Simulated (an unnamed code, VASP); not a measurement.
## As in VASP and in the unnamed code

```
CELL_PARAMETERS angstrom
4.38206 0.00000 0.00000
-2.19103 3.79497 0.00000
0.00000 0.00000 16.00000
ATOMIC_POSITIONS crystal
As 0.33333 0.66667 0.50000
As 0.66667 0.33333 0.50000
```

Alike in both runs: task electric field gradients; functional PBE; k mesh 9 × 9 × 1; occupations fermi-dirac, width 0.02 eV; no spin polarisation.

|  | VASP | unnamed code |
| --- | --- | --- |
| version | VASP 6.6.1 | unnamed code |
| potentials or method | VASP PAW PBE potentials, release 64 (As), cutoff 520 eV | all-electron PAW with datasets made for the slab, scalar-relativistic |

```tsv
	VASP	unnamed code	unnamed code less VASP
Vzz of the field gradient on the site that differs most (V/Å²)	-67.5	-71.5	-3.97
```

The unnamed code ran all-electron here, so the differences hold the error of VASP's frozen core and of both bases.

Run times:

|  | VASP | unnamed code |
| --- | --- | --- |
| wall time | not given | 2.8 s |
| run on | 1 core | 2 threads |
| processor | Intel Xeon Platinum 8259CL (Skylake/Cascade Lake) | Arm Neoverse V1 |
| launch command | `mpirun -np 1 vasp_std > vasp.out` | `dft run input.yaml --threads 2 --pin off --max-ram 4096MiB --backend cpu --events-out ev --progress --plain --runs-dir out` |

Each time is that of a single run on a shared host, so it is rough. A time includes anything else that the run computed. The unnamed code was a development build.
